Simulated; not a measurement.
input.yaml

```yaml
crystal:
  lattice:
    - [2.8035312, 0.0, 0.0]
    - [-1.4017656, 2.4279292395, 0.0]
    - [0.0, 0.0, 32.0]
  atoms:
    - { symbol: Ge, position: [0.0, 0.0, 0.5] }
    - { symbol: O, position: [0.3333333333, 0.6666666667, 0.5371538437] }
    - { symbol: S, position: [0.6666666667, 0.3333333333, 0.4628461563] }
  periodic: [true, true, false]
basis:
  ecutwfc: 420
kpoints:
  mp_grid: { grid: [9, 9, 1] }
hamiltonian:
  xc: pbe
  dispersion: d3bj
scf:
  occupations: { method: gaussian, width: 0.1 }
output:
  forces: true
  stress: true
  eigenvalues: true
relax:
  adjacent_minimum: "off"
  f_tol: 0.05
  max_steps: 80
  cell: { stress_2d_tol: 0.02 }
```

It can be run as
```bash
dft run input.yaml --threads 1 --pin off --backend cpu --events-out ev --progress --plain --runs-dir out  # memory cap (--max-ram) not shown
```

Level of theory: DFT PBE+D3(BJ), scalar-relativistic, plane waves, PAW.

Abridged output (iterations and final results):

```
SCF iter   1: F=—  HF=-5761.057791 eV  |F-HF|=—  |Δ(HF+E_count)|=         —  Δρ=6.07e-3  dr2=4.04e-1  ethr=1.77e-3  ⟨swp⟩=14.6  Hψ=2119  notcnv=0
SCF iter   2: F=—  HF=-5761.197586 eV  |F-HF|=—  |Δ(HF+E_count)|=   1.40e-1  Δρ=1.31e-2  dr2=1.46e0  ethr=1.55e-3  ⟨swp⟩=5.8  Hψ=584  notcnv=0  recentre
SCF iter   3: F=—  HF=-5761.007404 eV  |F-HF|=—  |Δ(HF+E_count)|=   1.90e-1  Δρ=1.42e-3  dr2=2.62e-3  ethr=1.55e-3  ⟨swp⟩=4.3  Hψ=451  notcnv=0
SCF iter   4: F=—  HF=-5761.009769 eV  |F-HF|=—  |Δ(HF+E_count)|=   2.37e-3  Δρ=1.01e-3  dr2=6.29e-3  ethr=1.01e-5  ⟨swp⟩=4.8  Hψ=624  notcnv=0
SCF iter   5: F=—  HF=-5761.009208 eV  |F-HF|=—  |Δ(HF+E_count)|=   5.62e-4  Δρ=2.62e-4  dr2=1.79e-4  ethr=1.01e-5  ⟨swp⟩=2.2  Hψ=270  notcnv=0
SCF iter   6: F=—  HF=-5761.009253 eV  |F-HF|=—  |Δ(HF+E_count)|=   4.49e-5  Δρ=3.44e-5  dr2=3.80e-6  ethr=6.88e-7  ⟨swp⟩=3.9  Hψ=479  notcnv=0
SCF iter   7: F=—  HF=-5761.009339 eV  |F-HF|=—  |Δ(HF+E_count)|=   8.63e-5  Δρ=1.80e-5  dr2=1.00e-6  ethr=1.46e-8  ⟨swp⟩=3.9  Hψ=477  notcnv=0
SCF iter   8: F=—  HF=-5761.009339 eV  |F-HF|=—  |Δ(HF+E_count)|=   4.06e-8  Δρ=5.42e-6  dr2=1.11e-7  ethr=3.85e-9  ⟨swp⟩=3.7  Hψ=422  notcnv=0
SCF iter   9: F=-5761.009339 eV  HF=-5761.009339 eV  |F-HF|=6.60e-10  |Δ(HF+E_count)|=   2.65e-8  Δρ=9.81e-7  dr2=1.82e-9  ethr=3.85e-10  ⟨swp⟩=13.7  Hψ=1475  notcnv=0
SCF 1 converged in 9 iterations: F = -5761.009339 eV  dr2 = 1.82e-9
relax step   1: F+E_penalty+E_count = -5761.00933894 eV  Δ(F+E_penalty+E_count) = +0.000e0 eV  max|allowed force component| = 1.228e1 eV/Å  Δτ_max = 0.0000 Å  P = +44.113 N/m  Ω = 217.817 Å³  fix = [c, alpha, beta]  reactions: c +0.000 N/m (9 SCF iters, dr2 threshold 1.00e-7 eV, accepted)
Crystal: 3 atoms, lattice volume = 239.557 Å³
Basis set: ecut = 420 eV, 4607 PW (Γ), exchange–correlation on 40×40×432 points (8 copies of the dense FFT grid, shifted against one another)
Initial density: handed on by an earlier stage of this run
Initial wavefunctions: those handed on with the density
SCF iter   1: F=—  HF=-5764.034389 eV  |F-HF|=—  |Δ(HF+E_count)|=         —  Δρ=1.41e-2  dr2=2.33e0  ethr=3.10e-3  ⟨swp⟩=11.2  Hψ=1662  notcnv=0
SCF iter   2: F=—  HF=-5765.079712 eV  |F-HF|=—  |Δ(HF+E_count)|=    1.05e0  Δρ=3.40e-2  dr2=1.31e1  ethr=3.10e-3  ⟨swp⟩=7.4  Hψ=721  notcnv=0  recentre
SCF iter   3: F=—  HF=-5763.797493 eV  |F-HF|=—  |Δ(HF+E_count)|=    1.28e0  Δρ=6.97e-3  dr2=4.17e-1  ethr=3.10e-3  ⟨swp⟩=5.9  Hψ=659  notcnv=0  defer=2
SCF iter   4: F=—  HF=-5763.744290 eV  |F-HF|=—  |Δ(HF+E_count)|=   5.32e-2  Δρ=2.36e-3  dr2=1.59e-2  ethr=1.60e-3  ⟨swp⟩=3.6  Hψ=427  notcnv=0
SCF iter   5: F=—  HF=-5763.742960 eV  |F-HF|=—  |Δ(HF+E_count)|=   1.33e-3  Δρ=7.96e-4  dr2=1.35e-3  ethr=6.10e-5  ⟨swp⟩=3.6  Hψ=505  notcnv=0
SCF iter   6: F=—  HF=-5763.742788 eV  |F-HF|=—  |Δ(HF+E_count)|=   1.72e-4  Δρ=1.99e-4  dr2=8.47e-5  ethr=5.19e-6  ⟨swp⟩=3.3  Hψ=421  notcnv=0
SCF iter   7: F=—  HF=-5763.742867 eV  |F-HF|=—  |Δ(HF+E_count)|=   7.82e-5  Δρ=4.43e-5  dr2=5.28e-6  ethr=3.26e-7  ⟨swp⟩=3.6  Hψ=462  notcnv=0
SCF iter   8: F=—  HF=-5763.742870 eV  |F-HF|=—  |Δ(HF+E_count)|=   3.16e-6  Δρ=1.70e-5  dr2=3.96e-7  ethr=2.03e-8  ⟨swp⟩=3.7  Hψ=477  notcnv=0
SCF iter   9: F=-5763.742871 eV  HF=-5763.742871 eV  |F-HF|=5.15e-8  |Δ(HF+E_count)|=   8.92e-7  Δρ=4.51e-6  dr2=4.71e-8  ethr=1.15e-9  ⟨swp⟩=14.5  Hψ=1514  notcnv=0
SCF iter  10: F=-5763.742871 eV  HF=-5763.742871 eV  |F-HF|=2.41e-8  |Δ(HF+E_count)|=   5.34e-8  Δρ=1.27e-6  dr2=3.93e-9  ethr=1.81e-10  ⟨swp⟩=4.3  Hψ=918  notcnv=0
SCF iter  11: F=-5763.742871 eV  HF=-5763.742871 eV  |F-HF|=1.08e-9  |Δ(HF+E_count)|=   2.53e-8  Δρ=4.90e-7  dr2=4.45e-10  ethr=1.51e-11  ⟨swp⟩=4.2  Hψ=863  notcnv=0
SCF 2 converged in 11 iterations: F = -5763.742871 eV  dr2 = 4.45e-10
relax step   2: F+E_penalty+E_count = -5763.74287077 eV  Δ(F+E_penalty+E_count) = -2.734e0 eV  max|allowed force component| = 8.552e-1 eV/Å  Δτ_max = 0.1526 Å  P = +14.807 N/m  Ω = 239.557 Å³  energy of the carried Pulay correction = -8.345e-3 eV  fix = [c, alpha, beta]  reactions: c +0.000 N/m (11 SCF iters, dr2 threshold 3.00e-7 eV, accepted)
Crystal: 3 atoms, lattice volume = 262.356 Å³
Basis set: ecut = 420 eV, 5111 PW (Γ), exchange–correlation on 40×40×432 points (8 copies of the dense FFT grid, shifted against one another)
SCF iter   1: F=—  HF=-5764.134794 eV  |F-HF|=—  |Δ(HF+E_count)|=         —  Δρ=5.48e-3  dr2=5.82e-2  ethr=2.22e-4  ⟨swp⟩=1.8  Hψ=1840  notcnv=0
SCF iter   2: F=—  HF=-5764.116813 eV  |F-HF|=—  |Δ(HF+E_count)|=   1.80e-2  Δρ=2.28e-3  dr2=6.85e-3  ethr=2.22e-4  ⟨swp⟩=2.5  Hψ=342  notcnv=0
SCF iter   3: F=—  HF=-5764.115988 eV  |F-HF|=—  |Δ(HF+E_count)|=   8.25e-4  Δρ=7.30e-4  dr2=4.78e-3  ethr=2.63e-5  ⟨swp⟩=3.7  Hψ=481  notcnv=0
SCF iter   4: F=—  HF=-5764.115636 eV  |F-HF|=—  |Δ(HF+E_count)|=   3.52e-4  Δρ=5.49e-4  dr2=2.34e-3  ethr=1.84e-5  ⟨swp⟩=2.4  Hψ=309  notcnv=0
SCF iter   5: F=—  HF=-5764.115399 eV  |F-HF|=—  |Δ(HF+E_count)|=   2.37e-4  Δρ=1.93e-4  dr2=1.82e-4  ethr=8.99e-6  ⟨swp⟩=2.2  Hψ=273  notcnv=0
SCF iter   6: F=—  HF=-5764.115368 eV  |F-HF|=—  |Δ(HF+E_count)|=   3.05e-5  Δρ=6.83e-5  dr2=1.44e-5  ethr=7.00e-7  ⟨swp⟩=2.9  Hψ=317  notcnv=0
SCF iter   7: F=—  HF=-5764.115369 eV  |F-HF|=—  |Δ(HF+E_count)|=   9.97e-7  Δρ=1.74e-5  dr2=3.69e-7  ethr=5.55e-8  ⟨swp⟩=2.8  Hψ=408  notcnv=0
SCF iter   8: F=-5764.115370 eV  HF=-5764.115370 eV  |F-HF|=2.56e-8  |Δ(HF+E_count)|=   3.94e-7  Δρ=4.80e-6  dr2=3.16e-8  ethr=1.15e-9  ⟨swp⟩=13.0  Hψ=1391  notcnv=0
SCF 3 converged in 8 iterations: F = -5764.115370 eV  dr2 = 3.16e-8
relax step   3: F+E_penalty+E_count = -5764.11536987 eV  Δ(F+E_penalty+E_count) = -3.725e-1 eV  max|allowed force component| = 8.883e-1 eV/Å  Δτ_max = 0.0867 Å  P = +5.247 N/m  Ω = 262.356 Å³  energy of the carried Pulay correction = -1.629e-2 eV  fix = [c, alpha, beta]  reactions: c +0.000 N/m (8 SCF iters, dr2 threshold 3.00e-7 eV, accepted)
Crystal: 3 atoms, lattice volume = 270.590 Å³
Basis set: ecut = 420 eV, 5267 PW (Γ), exchange–correlation on 40×40×432 points (8 copies of the dense FFT grid, shifted against one another)
SCF iter   1: F=—  HF=-5764.178705 eV  |F-HF|=—  |Δ(HF+E_count)|=         —  Δρ=2.44e-3  dr2=1.51e-2  ethr=5.57e-5  ⟨swp⟩=2.8  Hψ=1603  notcnv=0
SCF iter   2: F=—  HF=-5764.178275 eV  |F-HF|=—  |Δ(HF+E_count)|=   4.30e-4  Δρ=1.98e-3  dr2=2.50e-2  ethr=5.57e-5  ⟨swp⟩=2.2  Hψ=336  notcnv=0
SCF iter   3: F=—  HF=-5764.175699 eV  |F-HF|=—  |Δ(HF+E_count)|=   2.58e-3  Δρ=7.86e-4  dr2=4.68e-3  ethr=5.57e-5  ⟨swp⟩=2.4  Hψ=314  notcnv=0
SCF iter   4: F=—  HF=-5764.175191 eV  |F-HF|=—  |Δ(HF+E_count)|=   5.08e-4  Δρ=3.25e-4  dr2=2.85e-4  ethr=1.80e-5  ⟨swp⟩=2.1  Hψ=329  notcnv=0
SCF iter   5: F=—  HF=-5764.175208 eV  |F-HF|=—  |Δ(HF+E_count)|=   1.69e-5  Δρ=1.20e-4  dr2=1.81e-5  ethr=1.10e-6  ⟨swp⟩=2.6  Hψ=340  notcnv=0
SCF iter   6: F=—  HF=-5764.175220 eV  |F-HF|=—  |Δ(HF+E_count)|=   1.21e-5  Δρ=1.90e-5  dr2=1.01e-6  ethr=6.95e-8  ⟨swp⟩=3.1  Hψ=370  notcnv=0
SCF iter   7: F=-5764.175221 eV  HF=-5764.175221 eV  |F-HF|=3.15e-8  |Δ(HF+E_count)|=   3.36e-7  Δρ=5.23e-6  dr2=3.40e-8  ethr=1.15e-9  ⟨swp⟩=12.8  Hψ=1444  notcnv=0
SCF 4 converged in 7 iterations: F = -5764.175221 eV  dr2 = 3.40e-8
relax step   4: F+E_penalty+E_count = -5764.17522077 eV  Δ(F+E_penalty+E_count) = -5.985e-2 eV  max|allowed force component| = 3.417e-1 eV/Å  Δτ_max = 0.0116 Å  P = +1.294 N/m  Ω = 270.590 Å³  energy of the carried Pulay correction = -1.898e-2 eV  fix = [c, alpha, beta]  reactions: c +0.000 N/m (7 SCF iters, dr2 threshold 3.00e-7 eV, accepted)
Crystal: 3 atoms, lattice volume = 272.999 Å³
Basis set: ecut = 420 eV, 5315 PW (Γ), exchange–correlation on 40×40×432 points (8 copies of the dense FFT grid, shifted against one another)
SCF iter   1: F=—  HF=-5764.181148 eV  |F-HF|=—  |Δ(HF+E_count)|=         —  Δρ=1.05e-3  dr2=3.09e-3  ethr=1.26e-5  ⟨swp⟩=2.3  Hψ=1388  notcnv=0
SCF iter   2: F=—  HF=-5764.181693 eV  |F-HF|=—  |Δ(HF+E_count)|=   5.45e-4  Δρ=1.12e-3  dr2=9.30e-3  ethr=1.19e-5  ⟨swp⟩=2.8  Hψ=345  notcnv=0  recentre
SCF iter   3: F=—  HF=-5764.180661 eV  |F-HF|=—  |Δ(HF+E_count)|=   1.03e-3  Δρ=4.76e-4  dr2=6.95e-4  ethr=1.19e-5  ⟨swp⟩=2.9  Hψ=319  notcnv=0
SCF iter   4: F=—  HF=-5764.180566 eV  |F-HF|=—  |Δ(HF+E_count)|=   9.42e-5  Δρ=1.23e-4  dr2=1.30e-5  ethr=2.67e-6  ⟨swp⟩=2.8  Hψ=337  notcnv=0
SCF iter   5: F=—  HF=-5764.180583 eV  |F-HF|=—  |Δ(HF+E_count)|=   1.65e-5  Δρ=5.20e-5  dr2=3.08e-6  ethr=5.00e-8  ⟨swp⟩=2.7  Hψ=410  notcnv=0
SCF iter   6: F=-5764.180583 eV  HF=-5764.180584 eV  |F-HF|=3.07e-7  |Δ(HF+E_count)|=   1.01e-6  Δρ=8.99e-6  dr2=2.69e-7  ethr=1.15e-9  ⟨swp⟩=11.1  Hψ=1612  notcnv=0
SCF iter   7: F=-5764.180584 eV  HF=-5764.180584 eV  |F-HF|=9.02e-10  |Δ(HF+E_count)|=   1.16e-7  Δρ=2.72e-6  dr2=1.78e-8  ethr=1.04e-9  ⟨swp⟩=4.1  Hψ=931  notcnv=0
SCF 5 converged in 7 iterations: F = -5764.180584 eV  dr2 = 1.78e-8
relax step   5: F+E_penalty+E_count = -5764.18058368 eV  Δ(F+E_penalty+E_count) = -5.363e-3 eV  max|allowed force component| = 6.299e-2 eV/Å  Δτ_max = 0.0100 Å  P = +0.069 N/m  Ω = 272.999 Å³  energy of the carried Pulay correction = -1.975e-2 eV  fix = [c, alpha, beta]  reactions: c +0.000 N/m (7 SCF iters, dr2 threshold 3.00e-7 eV, accepted)
Crystal: 3 atoms, lattice volume = 272.994 Å³
SCF iter   1: F=—  HF=-5764.180777 eV  |F-HF|=—  |Δ(HF+E_count)|=         —  Δρ=1.86e-4  dr2=1.60e-4  ethr=6.00e-7  ⟨swp⟩=2.7  Hψ=1266  notcnv=0
SCF iter   2: F=—  HF=-5764.180798 eV  |F-HF|=—  |Δ(HF+E_count)|=   2.12e-5  Δρ=2.67e-4  dr2=6.59e-4  ethr=6.00e-7  ⟨swp⟩=3.6  Hψ=360  notcnv=0
SCF iter   3: F=—  HF=-5764.180719 eV  |F-HF|=—  |Δ(HF+E_count)|=   7.92e-5  Δρ=5.53e-5  dr2=6.97e-6  ethr=6.00e-7  ⟨swp⟩=2.2  Hψ=260  notcnv=0
SCF iter   4: F=—  HF=-5764.180720 eV  |F-HF|=—  |Δ(HF+E_count)|=   4.65e-7  Δρ=2.30e-5  dr2=9.79e-7  ethr=2.68e-8  ⟨swp⟩=3.0  Hψ=348  notcnv=0
SCF iter   5: F=-5764.180719 eV  HF=-5764.180719 eV  |F-HF|=2.56e-8  |Δ(HF+E_count)|=   1.97e-7  Δρ=5.90e-6  dr2=6.68e-8  ethr=9.54e-10  ⟨swp⟩=11.8  Hψ=1340  notcnv=0
SCF 6 converged in 5 iterations: F = -5764.180719 eV  dr2 = 6.68e-8
relax step   6: F+E_penalty+E_count = -5764.18071943 eV  Δ(F+E_penalty+E_count) = -1.357e-4 eV  max|allowed force component| = 1.118e-4 eV/Å  Δτ_max = 0.0030 Å  P = -0.002 N/m  Ω = 272.994 Å³  energy of the carried Pulay correction = -1.975e-2 eV  fix = [c, alpha, beta]  reactions: c  0.000 N/m (5 SCF iters, dr2 threshold 2.48e-7 eV, accepted)
Basis set: ecut = 420 eV, 5315 PW (Γ), exchange–correlation on 48×48×432 points (8 copies of the dense FFT grid, shifted against one another)
Initial wavefunctions: pseudopotential atomic-orbital guess (no wavefunctions were taken with the density)
SCF iter   1: F=—  HF=-5764.218201 eV  |F-HF|=—  |Δ(HF+E_count)|=         —  Δρ=2.01e-3  dr2=1.16e-3  ethr=6.37e-6  ⟨swp⟩=4.1  Hψ=2422  notcnv=0
SCF iter   2: F=—  HF=-5764.247320 eV  |F-HF|=—  |Δ(HF+E_count)|=   2.91e-2  Δρ=1.06e-3  dr2=1.83e-3  ethr=4.47e-6  ⟨swp⟩=2.9  Hψ=431  notcnv=0
SCF iter   3: F=—  HF=-5764.252693 eV  |F-HF|=—  |Δ(HF+E_count)|=   5.37e-3  Δρ=7.93e-4  dr2=1.30e-3  ethr=4.47e-6  ⟨swp⟩=3.0  Hψ=317  notcnv=0
SCF iter   4: F=—  HF=-5764.258050 eV  |F-HF|=—  |Δ(HF+E_count)|=   5.36e-3  Δρ=4.14e-4  dr2=6.77e-5  ethr=4.47e-6  ⟨swp⟩=2.1  Hψ=260  notcnv=0
SCF iter   5: F=—  HF=-5764.260783 eV  |F-HF|=—  |Δ(HF+E_count)|=   2.73e-3  Δρ=1.28e-4  dr2=4.37e-6  ethr=2.60e-7  ⟨swp⟩=3.0  Hψ=369  notcnv=0
SCF iter   6: F=—  HF=-5764.261255 eV  |F-HF|=—  |Δ(HF+E_count)|=   4.72e-4  Δρ=2.18e-5  dr2=1.83e-7  ethr=1.68e-8  ⟨swp⟩=3.8  Hψ=465  notcnv=0
SCF iter   7: F=—  HF=-5764.261284 eV  |F-HF|=—  |Δ(HF+E_count)|=   2.85e-5  Δρ=3.63e-6  dr2=1.46e-8  ethr=7.04e-10  ⟨swp⟩=3.3  Hψ=436  notcnv=0
SCF iter   8: F=—  HF=-5764.261284 eV  |F-HF|=—  |Δ(HF+E_count)|=   5.52e-7  Δρ=4.03e-7  dr2=2.12e-10  ethr=5.60e-11  ⟨swp⟩=2.9  Hψ=373  notcnv=0
SCF iter   9: F=—  HF=-5764.261284 eV  |F-HF|=—  |Δ(HF+E_count)|=   3.29e-9  Δρ=1.51e-7  dr2=4.06e-11  ethr=1.00e-12  ⟨swp⟩=3.3  Hψ=480  notcnv=0
SCF iter  10: F=—  HF=-5764.261284 eV  |F-HF|=—  |Δ(HF+E_count)|=   1.87e-8  Δρ=2.99e-8  dr2=2.03e-12  ethr=1.00e-12  ⟨swp⟩=13.8  Hψ=1687  notcnv=0
SCF iter  11: F=-5764.261284 eV  HF=-5764.261284 eV  |F-HF|=6.73e-11  |Δ(HF+E_count)|=  6.29e-10  Δρ=8.71e-9  dr2=1.52e-13  ethr=1.00e-12  ⟨swp⟩=7.7  Hψ=1071  notcnv=0
SCF 7 converged in 11 iterations: F = -5764.261284 eV  dr2 = 1.52e-13
Crystal: 3 atoms, lattice volume = 277.401 Å³
Basis set: ecut = 420 eV, 5351 PW (Γ), exchange–correlation on 48×48×432 points (8 copies of the dense FFT grid, shifted against one another)
SCF iter   1: F=—  HF=-5764.268363 eV  |F-HF|=—  |Δ(HF+E_count)|=         —  Δρ=7.81e-4  dr2=1.67e-3  ethr=5.77e-6  ⟨swp⟩=3.2  Hψ=1630  notcnv=0
SCF iter   2: F=—  HF=-5764.267934 eV  |F-HF|=—  |Δ(HF+E_count)|=   4.29e-4  Δρ=3.15e-4  dr2=3.02e-4  ethr=5.77e-6  ⟨swp⟩=2.0  Hψ=293  notcnv=0
SCF iter   3: F=—  HF=-5764.267938 eV  |F-HF|=—  |Δ(HF+E_count)|=   4.03e-6  Δρ=1.99e-4  dr2=4.33e-4  ethr=1.16e-6  ⟨swp⟩=3.7  Hψ=442  notcnv=0
SCF iter   4: F=—  HF=-5764.267899 eV  |F-HF|=—  |Δ(HF+E_count)|=   3.97e-5  Δρ=1.42e-4  dr2=1.24e-4  ethr=1.16e-6  ⟨swp⟩=2.2  Hψ=256  notcnv=0
SCF iter   5: F=—  HF=-5764.267882 eV  |F-HF|=—  |Δ(HF+E_count)|=   1.63e-5  Δρ=5.00e-5  dr2=5.87e-6  ethr=4.76e-7  ⟨swp⟩=2.1  Hψ=255  notcnv=0
SCF iter   6: F=—  HF=-5764.267883 eV  |F-HF|=—  |Δ(HF+E_count)|=   1.05e-6  Δρ=1.48e-5  dr2=3.43e-7  ethr=2.26e-8  ⟨swp⟩=3.3  Hψ=445  notcnv=0
SCF iter   7: F=-5764.267884 eV  HF=-5764.267884 eV  |F-HF|=2.64e-10  |Δ(HF+E_count)|=   7.86e-8  Δρ=2.69e-6  dr2=2.03e-8  ethr=1.15e-9  ⟨swp⟩=11.8  Hψ=1283  notcnv=0
the search or the solves at the SCF's close seem to have found levels that the self-consistency loop had missed (the run counts 1). By its estimate they hold under 1e-12 electrons; where the run keeps them, the occupations were computed again with them
SCF 8 converged in 7 iterations: F = -5764.267884 eV  dr2 = 2.03e-8
relax step   8: F+E_penalty+E_count = -5764.26788352 eV  Δ(F+E_penalty+E_count) = -6.599e-3 eV  max|allowed force component| = 1.224e-2 eV/Å  Δτ_max = 0.0072 Å  P = +0.341 N/m  Ω = 277.401 Å³  energy of the carried Pulay correction = -1.438e-3 eV  fix = [c, alpha, beta]  reactions: c +0.000 N/m (7 SCF iters, dr2 threshold 3.00e-7 eV, accepted)
Crystal: 3 atoms, lattice volume = 278.731 Å³
Basis set: ecut = 420 eV, 5447 PW (Γ), exchange–correlation on 48×48×432 points (8 copies of the dense FFT grid, shifted against one another)
SCF iter   1: F=—  HF=-5764.267911 eV  |F-HF|=—  |Δ(HF+E_count)|=         —  Δρ=2.41e-4  dr2=1.97e-4  ethr=7.68e-7  ⟨swp⟩=3.8  Hψ=1535  notcnv=0
SCF iter   2: F=—  HF=-5764.267876 eV  |F-HF|=—  |Δ(HF+E_count)|=   3.46e-5  Δρ=1.18e-4  dr2=1.40e-4  ethr=7.58e-7  ⟨swp⟩=2.4  Hψ=312  notcnv=0
SCF iter   3: F=—  HF=-5764.267872 eV  |F-HF|=—  |Δ(HF+E_count)|=   3.83e-6  Δρ=1.29e-4  dr2=1.45e-4  ethr=5.37e-7  ⟨swp⟩=2.8  Hψ=281  notcnv=0
SCF iter   4: F=—  HF=-5764.267855 eV  |F-HF|=—  |Δ(HF+E_count)|=   1.69e-5  Δρ=4.02e-5  dr2=4.37e-6  ethr=5.37e-7  ⟨swp⟩=2.0  Hψ=234  notcnv=0
SCF iter   5: F=—  HF=-5764.267855 eV  |F-HF|=—  |Δ(HF+E_count)|=   3.57e-8  Δρ=1.19e-5  dr2=2.32e-7  ethr=1.68e-8  ⟨swp⟩=3.1  Hψ=355  notcnv=0
SCF iter   6: F=-5764.267855 eV  HF=-5764.267855 eV  |F-HF|=4.20e-8  |Δ(HF+E_count)|=   7.62e-8  Δρ=4.68e-6  dr2=4.73e-8  ethr=7.28e-10  ⟨swp⟩=11.4  Hψ=1303  notcnv=0
SCF 9 converged in 6 iterations: F = -5764.267855 eV  dr2 = 4.73e-8
relax step   9: F+E_penalty+E_count = -5764.26785525 eV  Δ(F+E_penalty+E_count) = +2.827e-5 eV  max|allowed force component| = 1.055e-2 eV/Å  Δτ_max = 0.0027 Å  P = +0.004 N/m  Ω = 278.731 Å³  energy of the carried Pulay correction = -1.908e-3 eV  fix = [c, alpha, beta]  reactions: c +0.000 N/m (6 SCF iters, dr2 threshold 1.89e-7 eV, accepted)
SCF iter   1: F=—  HF=-5764.261673 eV  |F-HF|=—  |Δ(HF+E_count)|=         —  Δρ=2.50e-4  dr2=5.13e-6  ethr=1.85e-6  ⟨swp⟩=4.6  Hψ=2462  notcnv=0
SCF iter   2: F=—  HF=-5764.266778 eV  |F-HF|=—  |Δ(HF+E_count)|=   5.10e-3  Δρ=1.26e-4  dr2=3.59e-6  ethr=1.97e-8  ⟨swp⟩=3.8  Hψ=490  notcnv=0
SCF iter   3: F=—  HF=-5764.268872 eV  |F-HF|=—  |Δ(HF+E_count)|=   2.09e-3  Δρ=6.89e-5  dr2=1.23e-5  ethr=1.38e-8  ⟨swp⟩=3.4  Hψ=353  notcnv=0  recentre
SCF iter   4: F=—  HF=-5764.269683 eV  |F-HF|=—  |Δ(HF+E_count)|=   8.11e-4  Δρ=1.84e-5  dr2=3.46e-7  ethr=1.38e-8  ⟨swp⟩=3.0  Hψ=328  notcnv=0
SCF iter   5: F=—  HF=-5764.269863 eV  |F-HF|=—  |Δ(HF+E_count)|=   1.80e-4  Δρ=3.26e-6  dr2=9.96e-9  ethr=1.33e-9  ⟨swp⟩=2.6  Hψ=323  notcnv=0
SCF iter   6: F=—  HF=-5764.269872 eV  |F-HF|=—  |Δ(HF+E_count)|=   9.10e-6  Δρ=9.34e-7  dr2=1.14e-9  ethr=3.83e-11  ⟨swp⟩=3.3  Hψ=443  notcnv=0
SCF iter   7: F=—  HF=-5764.269874 eV  |F-HF|=—  |Δ(HF+E_count)|=   1.25e-6  Δρ=2.88e-7  dr2=2.12e-10  ethr=4.40e-12  ⟨swp⟩=3.4  Hψ=439  notcnv=0
SCF iter   8: F=—  HF=-5764.269874 eV  |F-HF|=—  |Δ(HF+E_count)|=   1.17e-8  Δρ=5.73e-8  dr2=4.60e-12  ethr=1.00e-12  ⟨swp⟩=3.2  Hψ=425  notcnv=0
SCF iter   9: F=-5764.269874 eV  HF=-5764.269874 eV  |F-HF|=1.15e-8  |Δ(HF+E_count)|=   4.13e-8  Δρ=1.83e-8  dr2=6.51e-13  ethr=1.00e-12  ⟨swp⟩=14.3  Hψ=1458  notcnv=0
SCF iter  10: F=-5764.269874 eV  HF=-5764.269874 eV  |F-HF|=3.00e-11  |Δ(HF+E_count)|=   1.16e-8  Δρ=2.29e-9  dr2=1.01e-14  ethr=1.00e-12  ⟨swp⟩=7.6  Hψ=1084  notcnv=0
SCF 10 converged in 10 iterations: F = -5764.269874 eV  dr2 = 1.01e-14
SCF converged after 10 iterations
an eigenvalue changed by more than its tolerance at an iteration that met the thresholds in force, so the SCF went on 1 time: the last check found none over its tolerance
Free energy (F): -5764.269874 eV
Harris-Foulkes:  -5764.269874 eV  (|F-HF|=3.00e-11)
Internal energy: -5764.269873 eV  (E = F + TS)
E sigma→0 (E₀):  -5764.269873 eV
Entropy (-TS):    0.000000 eV ( 0.000 meV/atom)
Fermi energy:    -5.762093 eV
--- Per-component energies (eV) ---
  E_band       = -522.303506
  E_kinetic    = 393.237148
  E_local      = -51282.488991  (includes V_loc(G=0)·N_el)
  E_nonlocal   = 499.134341
  E_hartree    = 25236.633398
  E_xc         = -245.723079
  E_vxc        = -245.482613  (∫ρ·V_xc dr)
  E_paw        = -2782.019175  (= ΣΔE_a)
  E_vpaw       = -359.972814  (= ΣTr[D̂ρ^β])
  E_aug_tail   = 0.002620  (compensation charges beyond the density's cutoff)
  E_ewald      = 22417.476576
  E_disp       = -0.522712  (pairwise vdW)
  E_smearing   =  0.000000  (= −TS)
--- Forces (eV/Å), atoms counted from 1 ---
  atom   1  Ge     0.00000000     0.00000000     0.01037090
  atom   2  O      0.00000000     0.00000000    -0.00344639
  atom   3  S      0.00000000     0.00000000    -0.00692379
--- 2D stress c σ (N/m, compression-positive) ---
        0.015135       0.000000       0.000000
        0.000000       0.015135       0.000000
        0.000000       0.000000       0.000000
  P = ½ c Tr σ = 0.0151 N/m
--- Band table (eV; the first three rows and the last of 12) ---
  k-point 0: bands = ["-31.2890", "-31.2860", "-31.2860", "-31.2406", "-31.2406", "-25.5350", "-20.7027", "-12.6288", "-9.3529", "-9.3529", "-8.2004", "-6.0600", "-6.0600", "-5.4755", "-1.0580 (-1.0581°)", "-0.7151", "-0.0269"]
  k-point 1: bands = ["-31.3008", "-31.2809", "-31.2788", "-31.2439", "-31.2395", "-25.4199", "-20.5398", "-12.6743", "-9.9418", "-9.5211", "-8.0950", "-7.1616", "-6.2400", "-4.8820", "-1.0648 (-1.0648°)", "-0.6187", "0.1839"]
  k-point 2: bands = ["-31.3285", "-31.2719", "-31.2669", "-31.2482", "-31.2328", "-25.1068", "-20.0788", "-13.0734", "-10.8252", "-9.9191", "-8.8580", "-7.9379", "-6.6166", "-4.1198", "-1.7685", "-0.0262", "0.8449"]
  k-point 11: bands = ["-31.3505", "-31.3021", "-31.2409", "-31.2366", "-31.2318", "-24.2011", "-18.1892", "-15.4486", "-11.9028", "-11.4610", "-10.9917", "-8.1795", "-7.6713", "-3.7059", "-0.4845", "0.9052", "1.6193"]
  ° read free of the cell's end (the report's vacuum.weakly_bound_levels)
--- Relaxed structure (8 steps of the walk, 8 accepted, 2 SCFs on fresh bases) ---
  F+E_penalty+E_count = -5764.26987364 eV   max|allowed force component| = 1.037e-2 eV/Å   (the final SCF, on the basis selected at the relaxed cell)
  cell:  # Å, volume = 278.7314 Å³
    - [3.17141193, 0.0, 0.0]
    - [-1.58570596, 2.74652330, 0.0]
    - [0.0, 0.0, 32.0]
  atoms:
    - { symbol: Ge, position: [0.0, 0.0, 0.50523576] }
    - { symbol: O, position: [0.33333333, 0.66666666, 0.53438663] }
    - { symbol: S, position: [0.66666666, 0.33333333, 0.46037759] }
```

The relaxation met its thresholds.

The k mesh is coarse.

Run time: the PBE+D3(BJ) cell relaxation behind this (3 atoms in its input) took 77 s (wall time) on one thread (processor not recorded). The program was a development build.
